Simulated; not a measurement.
Computed with an electronic-structure code, DFT PBE, scalar-relativistic, plane waves, PAW. Settings: cutoff 420 eV, Γ-centred meshes spaced at most about 0.3 Å⁻¹, and about 0.25 Å⁻¹ or finer for metals (2π included), Gaussian smearing. No spin polarisation.

All energies are static (0 K, no zero-point motion).

Question: Order these relaxed structures of SiSe4 by energy, lowest first, with the energy over the lowest of them.
A.

```
CELL_PARAMETERS angstrom
3.92517 0.00000 0.00000
0.00000 3.92517 0.00000
0.00000 0.00000 11.46891
ATOMIC_POSITIONS crystal
Si 0.00000 0.00000 0.00000
Se 0.50000 0.50000 0.40434
Se 0.50000 0.50000 0.59566
Se 0.00000 0.00000 0.18133
Se 0.00000 0.00000 0.81867
```

B.

```
CELL_PARAMETERS angstrom
3.74034 -4.31590 0.00000
3.74034 4.31590 0.00000
0.00000 0.00000 3.38277
ATOMIC_POSITIONS crystal
Si 0.00000 0.00000 0.00000
Se 0.76461 0.76461 0.50000
Se 0.23539 0.23539 0.50000
Se 0.72192 0.27808 0.00000
Se 0.27808 0.72192 0.00000
```

C.

```
CELL_PARAMETERS angstrom
6.77796 0.00000 0.00000
0.00000 6.77796 0.00000
0.00000 0.00000 2.66075
ATOMIC_POSITIONS crystal
Si 0.00000 0.00000 0.00000
Se 0.80971 0.50000 0.50000
Se 0.19029 0.50000 0.50000
Se 0.50000 0.80971 0.50000
Se 0.50000 0.19029 0.50000
```

D.

```
CELL_PARAMETERS angstrom
-3.77767 3.77767 2.34051
3.77767 -3.77767 2.34051
3.77767 3.77767 -2.34051
ATOMIC_POSITIONS crystal
Si 0.00000 0.00000 0.00000
Se 0.73194 0.17838 0.91032
Se 0.82162 0.73194 0.55356
Se 0.26806 0.82162 0.08968
Se 0.17838 0.26806 0.44644
```

Answer: B (0 meV/atom), D (57 meV/atom), A (127 meV/atom), C (395 meV/atom). Forms: B Cmmm; D I4/m; A P4/mmm; C P4/mmm. Counting Se atoms around Si (those within 1.25 times the shortest such distance or 1.15 times the sum of covalent radii, 1.27 where that leaves under three; the shortest distance is added where it exceeds 1.18 times the sum of covalent radii): B has Si 6; D has Si 4; A has Si 2; C has Si 16 from 3.9 Å. D holds Se–Se chains (shortest 2.59 Å); A holds Se–Se pairs (shortest 2.19 Å); C holds Se–Se chains (shortest 2.58 Å) (bonds between like non-metal atoms; other contacts aren't counted). All come from invented guesses. Even the lowest of the cells shown lies +0.22 eV/atom against the elements.

Weakly bound directions are ill-defined at this level, which has no dispersion term (Cmmm, P4/mmm at 35.3 Å³/atom), and this can change margins and order among such cells. Cells relaxed within their symmetry can be saddle points. Some candidate types were left out of the draw beforehand, so a known form may be missing.
